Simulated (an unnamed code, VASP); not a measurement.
CuCl: VASP beside the unnamed code

POSCAR

```
CuCl
1.0
   -0.0376811703      2.6410750094      2.6410750094
    2.6410750094     -0.0376811703      2.6410750094
    2.6410750094      2.6410750094     -0.0376811703
Cu Cl
1 1
Direct
   -0.0025438671     -0.0025438671     -0.0025438671
    0.2525438671      0.2525438671      0.2525438671
```

The input INCAR.step1:

```
PREC = Accurate ; ENCUT = 520
ISMEAR = 0 ; SIGMA = 0.01
LREAL = False ; LASPH = True
NELM = 100 ; NBANDS = 16
GGA = PE ; ALGO = Normal
EDIFF = 1E-4 ; LWAVE = True
LCHARG = False
```

File INCAR.step2:

```
PREC = Accurate ; ENCUT = 520
EDIFF = 1E-7 ; ISMEAR = 0
SIGMA = 0.01 ; LREAL = False
LASPH = True ; NELM = 100
ALGO = Normal ; ISIF = 2
LWAVE = False ; LCHARG = True
METAGGA = R2SCAN ; LMIXTAU = True
LELF = True ; LVHAR = True
NBANDS = 16 ; ISTART = 1
```

Contents of KPOINTS:

```
Automatic mesh
0
Gamma
  8 8 8
```

Input for the unnamed code:

```yaml
crystal:
  lattice:
    - [-0.0376811703, 2.6410750094, 2.6410750094]
    - [2.6410750094, -0.0376811703, 2.6410750094]
    - [2.6410750094, 2.6410750094, -0.0376811703]
  atoms:
    - { symbol: Cu, position: [-0.0025438671, -0.0025438671, -0.0025438671] }
    - { symbol: Cl, position: [0.2525438671, 0.2525438671, 0.2525438671] }
kpoints:
  mp_grid: { grid: [8, 8, 8] }
  band_path:
    path:
      - [0.0, 0.0, 0.0]
      - [-0.5, -0.5, 0.0]
      - [-0.375, -0.375, 0.25]
      - [-0.375, 0.0, 0.375]
      - [0.0, 0.0, 0.5]
      - [-0.5, -0.25, 0.25]
    npoints: 1
hamiltonian:
  xc: r2scan
scf:
  occupations: { method: fixed }
  n_extra_bands: 4
output:
  forces: true
  stress: true
  eigenvalues: true
```

Change from the starting cell: shear_111 strain -2.1%.

Alike in both runs: task single point; functional r2SCAN; k mesh 8 × 8 × 8; no spin polarisation.

|  | VASP | unnamed code |
| --- | --- | --- |
| version | VASP 6.6.1 | unnamed code |
| potentials or method | VASP PAW PBE potentials, release 64 (Cu, Cl) | plane waves, PAW |
| plane-wave cutoff (eV) | 520 | 500 |
| occupations | gaussian, width 0.01 eV | fixed |
| valence electrons in the cell | 18 | 26 |

|  | VASP | unnamed code | unnamed code less VASP |
| --- | --- | --- | --- |
| gap on the k mesh at the Fermi level (eV) | 0.99 | 1.00 | +0.015 |
| pressure (GPa) | 1.3 | 1.2 | -0.07 |
| largest component of the traceless stress (GPa) | 0.18 | 0.18 | +0.001 |

The two sets of potentials don't hold the same shells in valence.

Caveats: the PAW data sets were made with another functional, which shifts forces and pressure a little (VASP).

Cost of the runs:

- unnamed code: 3.2 s of wall time on 4 threads (processor not recorded), started by `dft run input.yaml --threads 4 --pin off --max-ram 3686MiB --backend cpu --events-out ev --progress --plain --runs-dir out`.

Each time is that of a single run on a shared host, so it is rough. A time includes anything else that the run computed. The unnamed code was a development build.
